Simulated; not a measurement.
**A sheet of Sc2CS2 under strain**

A free-standing layer, 5 atoms in a cell of 3.655 × 3.655 Å at 120° (terminated MXene, hcp type), 4.96 Å between its outer nuclei, built from a prototype, its stability not tested in these runs. The program: PBE+D3(BJ), PAW, 420 eV, 9×9×1 mesh. It is strained by x per cent equally along both axes, atoms relaxed; y is the tensile stress along x per length. The small cell can't ripple, as a free sheet would under compression.

```tsv
x (%)	y (N/m)
-4.0	-7.69
-2.0	-3.62
0.0	0.01
2.0	3.21
4.0	?
7.0	9.49
```

Fit y = c1 x + c2 x² to the other rows, give the stiffness, and predict the missing row.

Least squares on the rows shown. y = 1.715 x − 0.05135 x². The stiffness C11 + C12 is 100 c1 = 172 N/m, and the parabola would peak at x = 17 %, far outside the rows, so that is no strength. At x = 4.0 the fit asked for gives 6.04 N/m. The run gave 5.99 N/m, so the fit is 0.05 N/m too high, a small miss on the scale of the series.

Wall times with 5 atoms in the input, where recorded: PBE+D3(BJ) cell relaxation, 15 s; PBE+D3(BJ) relaxation (5 runs), 24 to 41 s each. They ran on one thread (processor not recorded). This isn't a like-for-like benchmark. The program was a development build.
